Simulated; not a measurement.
Method: DFT PBE, scalar-relativistic, plane waves, PAW. Settings: cutoff 420 eV, Γ-centred meshes spaced at most about 0.3 Å⁻¹, and about 0.25 Å⁻¹ or finer for metals (2π included), Gaussian smearing. No spin polarisation.

Temperature and zero-point effects are left out.

Problem. Order these relaxed structures of In3As by energy, lowest first, with the energy over the lowest of them.
A.

```
CELL_PARAMETERS angstrom
3.06827 1.77147 4.63888
-3.06827 1.77147 4.63888
0.00000 -3.54293 4.63888
ATOMIC_POSITIONS crystal
In 0.50000 0.50000 0.00000
In 0.00000 0.50000 0.50000
In 0.50000 0.00000 0.50000
As 0.50000 0.50000 0.50000
```

B.

```
CELL_PARAMETERS angstrom
5.95118 0.00000 0.00000
0.00000 5.95118 0.00000
0.00000 0.00000 5.95118
ATOMIC_POSITIONS crystal
In 0.00000 0.50000 0.25000
In 0.00000 0.50000 0.75000
In 0.25000 0.00000 0.50000
In 0.75000 0.00000 0.50000
In 0.50000 0.75000 0.00000
In 0.50000 0.25000 0.00000
As 0.00000 0.00000 0.00000
As 0.50000 0.50000 0.50000
```

C.

```
CELL_PARAMETERS angstrom
0.00000 3.72756 3.72756
3.72756 0.00000 3.72756
3.72756 3.72756 0.00000
ATOMIC_POSITIONS crystal
In 0.50000 0.50000 0.50000
In 0.25000 0.25000 0.25000
In 0.75000 0.75000 0.75000
As 0.00000 0.00000 0.00000
```

D.

```
CELL_PARAMETERS angstrom
5.18166 0.00000 0.00000
-2.59083 4.48745 0.00000
0.00000 0.00000 9.45313
ATOMIC_POSITIONS crystal
In 0.00000 0.00000 0.25000
In 0.00000 0.00000 0.75000
In 0.33333 0.66667 0.57144
In 0.66667 0.33333 0.07144
In 0.33333 0.66667 0.92856
In 0.66667 0.33333 0.42856
As 0.33333 0.66667 0.25000
As 0.66667 0.33333 0.75000
```

Solution. C (0 meV/atom), D (12 meV/atom), B (23 meV/atom), A (250 meV/atom). Forms: C BiF3 (D0_3) type, Fm-3m; D Na3As type, P6_3/mmc; B A15 type, Pm-3n; A R-3m. Counting In atoms around As (those within 1.25 times the shortest such distance or 1.15 times the sum of covalent radii; a plus sign parts nearer from farther groups; the shortest distance is added where it is long for a bond): C has As 8+6 from 3.2 Å; D has As 5+6; B has As 12 from 3.3 Å; A has As 6. All come from invented guesses. The lowest form computed isn't among them: it has the Ni3Sn (D0_19) type, space group P6_3/mmc (No. 194), 25.9 Å³/atom and lies 45 meV/atom below the best shown. Even the lowest of the cells shown lies +0.10 eV/atom against the elements.

For metals, differences of a few meV/atom aren't resolved. Cells relaxed within their symmetry can be saddle points. Some types were kept out of the candidates beforehand, so the set may lack a known form.
